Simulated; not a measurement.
RbCaH3 (Pm-3m) at 3 levels of theory

One geometry, relaxed with PBE; plane waves with PAW potentials, scalar-relativistic. No spin polarisation. Gaps are the least over mesh and band path; pressure is positive in compression, and isn't given for hybrids.

```xyz
5
Lattice="4.5382 0.0000 0.0000 0.0000 4.5382 0.0000 0.0000 0.0000 4.5382" Properties=species:S:1:pos:R:3 pbc="T T T"
Rb    0.0000    0.0000    0.0000
Ca    2.2691    2.2691    2.2691
H     2.2691    2.2691    0.0000
H     0.0000    2.2691    2.2691
H     2.2691    0.0000    2.2691
```

```tsv
level	cutoff (eV)	k mesh	gap (eV)	pressure (GPa)
PBE	420	6×6×6	3.28	0.0
r2SCAN	500	6×6×6	3.78	-0.4
HSE06	420	4×4×4	4.46	-
```

It comes from a database structure that was distorted and then relaxed.

Run times: 4 of the runs behind this (inputs of 5 atoms) took 4.5 s to 3.1 min of wall time each, on one thread of Arm Neoverse V1. The hosts were shared with other jobs. The program was a development build.
